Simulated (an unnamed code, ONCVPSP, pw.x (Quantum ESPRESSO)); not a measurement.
**Equation-of-state test of one ONCV potential (gallium (Ga))**

ONCVPSP 4.0.1.1 (patched build) input, shortened (lines: element, Z, core and valence counts, functional; n l f; lmax; l rc ep ncon nbas qcut; lloc lpopt rc5 dvloc0; l nproj debl; icmod fcfact rcfact), PBEsol, scalar-relativistic:

```
  Ga 31.00    6    2  -116133      upf
    1    0    2.00
    2    0    2.00
    2    1    6.00
    3    0    2.00
    3    1    6.00
    3    2   10.00
    4    0    2.00
    4    1    1.00
    2
    0    2.05    0.00    3    7    2.70
    1    2.70    0.00    4    8    3.00
    2    2.30    0.26    4    7    4.60
    4    5    1.55    4.00
    0    2    0.30
    1    2    2.20
    2    2    3.70
    0    0.00    0.00
```

In the s channel the program set the typed energies aside and used -0.329, 0.250 Ha.

Crystal test: diamond Ga in pw.x 7.5, no spin, 8³ k-points, Fermi–Dirac smearing 0.01 Ry, cutoffs 85/340 Ry. The reference is all-electron LAPW (unnamed code) with the same functional, mesh and smearing; V0 and B0 come from Birch–Murnaghan fits to the pressures at five volumes. Errors are pseudo minus all-electron; Δ is the rms difference of the E(V) curves that follow from these fits, minima aligned, over ±6 % about the mean V0. Mesh and smearing are coarse, so the numbers serve the comparison and aren't converged zero-temperature values; the lattice is a test structure that the element need not adopt.

All-electron: a0 = 5.761 Å (V0 = 23.90 Å³/atom), B0 = 43.7 GPa.

**Question.** How far does the potential miss the all-electron equation of state?

**Answer.** mean pressure error (GPa): -0.25; a0 (Å): 5.750; a0 error (%): -0.19; B0 error (%): -3.0; Δ (meV/atom): 1.3. The largest radius (2.70 bohr) exceeds half the bond length (2.36 bohr), so the spheres overlap, which is one possible source of error among others.

| V (Å³/atom) | P all-electron (GPa) | P pseudo (GPa) |
| --- | --- | --- |
| 22.715 | 2.51 | 2.13 |
| 23.312 | 1.16 | 0.86 |
| 23.910 | -0.01 | -0.25 |
| 24.508 | -1.03 | -1.21 |
| 25.105 | -1.91 | -2.05 |

**Question.** At the middle volume, how do free energy and pressure move when the wave cutoff is lowered (ecutrho kept at four times it)?

**Answer.**

```
cutoff (Ry)  shift of F (meV/atom)  shift of P (GPa)
         38                  +39.0             -0.13
         51                  +31.4             -0.24
         68                   +2.4             -0.14
```

The run at the middle volume (29 k-points, 6 iterations) took about 29 s on one core of a shared host (Neoverse-N1, 64 threads, 124 GiB, load 58).
